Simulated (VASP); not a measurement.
Crystal: Ga2SbP.

```
P Sb Ga
1.0
     2.05021    1.18369    6.66423
    -2.05021    1.18369    6.66423
     0.00000   -2.36738    6.66423
P Sb Ga
1 1 2
Direct
  0.00010 0.00010 0.00010
  0.50030 0.50030 0.50030
  0.63214 0.63214 0.63214
  0.11746 0.11746 0.11746
```

The cell was built by a generator and needn't be a form met in nature.

The cell isn't the ideal one: uniaxial_z strain -0.7%.

Base run:

| Item | Value |
| --- | --- |
| Program | VASP 6.6.1 |
| Functional | PBE |
| Potentials or basis | VASP PAW PBE potentials, release 64 (P, Sb, Ga_d) |
| Cutoff | 520 eV |
| k mesh | 8 × 8 × 8 |
| Occupations | fermi-dirac, width 0.02 eV |
| Spin | no spin polarisation |

Its results: band gap on the k mesh none (metal or under the smearing width); pressure 2.7 GPa; largest force 0.081 eV/Å.

Q: The run is repeated on the same cell with these changes: functional from PBE to r2SCAN; further incar settings from ALGO = Fast; EDIFF = 1e-06; NBANDS = 26 to ALGO = Normal; EDIFF = 1e-07; NBANDS = 26. What comes out?

A: Band gap on the k mesh none (metal or under the smearing width); pressure 0.5 GPa; largest force 0.009 eV/Å.

Caveats: the PAW data sets were made with another functional, which shifts forces and pressure a little (some runs).

Wall time of the runs with 4 atoms in the input: PBE single point, 9.1 min; r2SCAN single point, 33 min. They ran on one MPI rank of Intel Xeon Platinum 8259CL (Skylake/Cascade Lake). Launch command: `mpirun -np 1 vasp_std > vasp.out`. This isn't a like-for-like benchmark. The hosts were shared with other jobs.
